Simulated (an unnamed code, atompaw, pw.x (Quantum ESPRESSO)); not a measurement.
## What a changed setting does to a pw.x run (diamond K)

Potential: PAW, atompaw 4.2.0.5, PBE; core [Ne], reference 3s2 3p6 4s1 4p0; waves: 3s (bound): rc 1.95 bohr; 4s (bound): rc 2.65 bohr; 3p (bound): rc 2.05 bohr; 4p (bound, empty): rc 2.65 bohr; 3d channel at -0.05 Ry: rc 2.65 bohr; local part: troulliermartins scheme with l = 3 at 0 Ry, radius 2.55 bohr; core correction: smooth core density matched at 2.40 bohr; augmentation: besselshape compensation charge, radius 2.00 bohr; PAW radius 2.65 bohr; waves and projectors: custom polynom2 7 10 vanderbiltortho.

The reference run (k-mesh 8³, cutoffs 40/400 Ry, Fermi–Dirac 0.01 Ry, mixing_beta 0.4, conv_thr 1e-9, no spin) gives -0.01 GPa at 112.349 Å³/atom, where all-electron LAPW gives -0.00 GPa. This run, with its own iteration cap, changes conv_thr to 1.0, a wrong or extreme entry chosen on purpose.

```
&control
  calculation='scf', prefix='x', pseudo_dir='./', outdir='./tmp', tstress=.true., disk_io='none'
/
&system
  ibrav=0, nat=2, ntyp=1, ecutwfc=40, ecutrho=400, nbnd=17,
  occupations='smearing', smearing='fd', degauss=0.01
/
&electrons
  conv_thr=1, mixing_beta=0.4, electron_maxstep=70
/
ATOMIC_SPECIES
K 1.0 K.UPF
CELL_PARAMETERS angstrom
  0.00000000 4.82528612 4.82528612
  4.82528612 0.00000000 4.82528612
  4.82528612 4.82528612 0.00000000
ATOMIC_POSITIONS crystal
K 0.0000 0.0000 0.0000
K 0.2500 0.2500 0.2500
K_POINTS automatic
8 8 8 0 0 0
```

```bash
pw.x < K.scf.in > K.scf.out
```

How does the run end?

It converges in 1 iterations; the free energy moves by +5.7 meV/atom and the pressure by -12.54 GPa. The result is not a property of the crystal.

```
Message from routine setup:
     using ibrav=0 with symmetry is DISCOURAGED, use correct ibrav instead
     lattice parameter (alat)  =      12.8955  a.u.
     unit-cell volume          =    1516.3373 (a.u.)^3
     number of electrons       =        18.00
     number of Kohn-Sham states=           17
     kinetic-energy cutoff     =      40.0000  Ry
     charge density cutoff     =     400.0000  Ry
     scf convergence threshold =      1.0E+00
     Exchange-correlation= SLA PW PBX PBC
     number of k points=    29  Fermi-Dirac smearing, width (Ry)=  0.0100
     iteration #  1     ecut=    40.00 Ry     beta= 0.40
     c_bands:  1 eigenvalues not converged
     the Fermi energy is     0.4632 ev
!    total energy              =    -225.98217690 Ry
     estimated scf accuracy    <       0.00320341 Ry
     smearing contrib. (-TS)   =      -0.00754924 Ry
     convergence has been achieved in   1 iterations
          total   stress  (Ry/bohr**3)                   (kbar)     P=     -125.46
     Message from routine punch:
     Nothing written, as per user request (disk_io='none')
```

The run took about 19 s on one core of a shared server CPU.

Quantum ESPRESSO was version 7.5.
